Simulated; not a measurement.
Level of theory: DFT PBE, scalar-relativistic, plane waves, PAW. Settings: cutoff 420 eV, Γ-centred meshes spaced at most about 0.3 Å⁻¹, and about 0.25 Å⁻¹ or finer for metals (2π included), Gaussian smearing. Spin is collinear in cells that carry moments; the others ran without spin or lost their moments.

Each guess is relaxed in cell and atoms at zero pressure, on a coarse mesh first where it starts far from rest and then on a converged one. The steps can't lower the symmetry of the start, but it can rise. Energies are static (0 K, no zero-point motion).

Two unrelaxed guesses for HfZrSe4:

A.

```
Zr Hf Se
1.0
     4.15263    0.00000    0.00000
    -2.07632    3.59629    0.00000
     0.00000    0.00000    9.11009
Zr Hf Se
1 1 4
Direct
  0.00000 0.00000 0.50000
  0.00000 0.00000 0.00000
  0.33333 0.66667 0.76643
  0.33333 0.66667 0.23357
  0.66667 0.33333 0.76643
  0.66667 0.33333 0.23357
```

B.

```
Zr Hf Se
1.0
     0.00000    4.14816    4.14816
     4.14816    0.00000    4.14816
     4.14816    4.14816    0.00000
Zr Hf Se
1 1 4
Direct
  0.75000 0.75000 0.75000
  0.25000 0.25000 0.25000
  0.10214 0.10214 0.10214
  0.10214 0.10214 0.69359
  0.10214 0.69359 0.10214
  0.69359 0.10214 0.10214
```

Question: Where do they end, and which end is lower?

Answer: A ends lower, by 0.71 eV/atom. A: P6/mmm at 22.7 Å³/atom → P6/mmm at 20.4 Å³/atom; B: F-43m at 23.8 Å³/atom → F-43m at 40.8 Å³/atom. Counting Se atoms around Hf and Zr (those within 1.25 times the shortest such distance or 1.15 times the sum of covalent radii; the shortest distance is added where it is long for a bond), the end of A has Hf 12, Zr 12 and the end of B has Hf 4, Zr 12 from 4.1 Å. End of A. Conventional cell: a = 4.749 Å, c = 6.275 Å. Zr is surrounded by 2 Hf at 3.14 Å and 12 Se at 3.16 Å; Hf has 2 Zr at 3.14 Å and 12 Se at 3.16 Å; around Se lie 3 Se at 2.74 Å, 2 Se at 3.14 Å, 3 Hf at 3.16 Å and 3 Zr at 3.16 Å. End of B. Conventional cell: a = 9.928 Å. Around Hf lie 4 Se at 2.46 Å; Zr has 12 Se at 4.07 Å; around Se lie 1 Hf at 2.46 Å, 3 Se at 3.00 Å, 3 Se at 4.02 Å and 3 Zr at 4.07 Å.

Ends held by symmetry can be saddle points. Neither end is the lowest form computed: that has Zr and Hf ordered on cadmium iodide sites, space group P-3m1 (No. 164) and lies 1.18 eV/atom below the better end. These runs have no spin–orbit coupling, which can matter for Hf. Another magnetic order may lie lower. Some candidate types were left out of the draw beforehand, so a known form may be missing.
